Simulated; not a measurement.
Time and memory for WO3

```yaml
crystal:
  lattice:
    - [7.1993662874, 0.0, 0.0]
    - [-3.5996831437, 6.234834096, 0.0]
    - [0.0, 0.0, 3.8463043511]
  atoms:
    - { symbol: W, position: [0.5, 0.0, 0.0] }
    - { symbol: W, position: [0.5, 0.5, 0.0] }
    - { symbol: W, position: [0.0, 0.5, 0.0] }
    - { symbol: O, position: [0.5, 0.0, 0.5] }
    - { symbol: O, position: [0.5, 0.5, 0.5] }
    - { symbol: O, position: [0.0, 0.5, 0.5] }
    - { symbol: O, position: [0.2115677222, 0.4231354443, 0.0] }
    - { symbol: O, position: [0.7884322778, 0.2115677222, 0.0] }
    - { symbol: O, position: [0.5768645557, 0.7884322778, 0.0] }
    - { symbol: O, position: [0.7884322778, 0.5768645557, 0.0] }
    - { symbol: O, position: [0.2115677222, 0.7884322778, 0.0] }
    - { symbol: O, position: [0.4231354443, 0.2115677222, 0.0] }
kpoints:
  mp_grid: { grid: [5, 5, 8] }
scf:
  occupations: { method: fermi_dirac, width: 0.02 }
hamiltonian:
  xc: pbe
  pseudopotentials: { kind: paw }
output:
  forces: true
  stress: true
  populations: true
  efg: { quadrupole_moments_barn: { O: -0.02558 }, contact_densities: true }
  write_density: true
  write_potential: true
  elf: true
  volumetric_format: npy
relax:
  f_tol: 0.02
  max_steps: 60
```

```sh
dft run input.yaml --threads 4 --pin off --max-ram 8192MiB --backend cpu --events-out ev --progress --plain --runs-dir out
```

It runs on 4 threads of Arm Neoverse V2 (aarch64; 8 cores open to the job, memory cap 8.0 GiB, no GPU), a shared host with a load of 0.4 a core.

Task: Estimate the wall time and the peak memory.

Result: About 12 s of wall time (44 s of CPU time) and 0.69 GiB. The run holds 96 valence electrons in 60 bands, about 3385 plane waves a k-point and 25 irreducible k-points, and took 17 SCF iterations, over 3 ionic steps. Times on a shared host vary by tens of per cent.
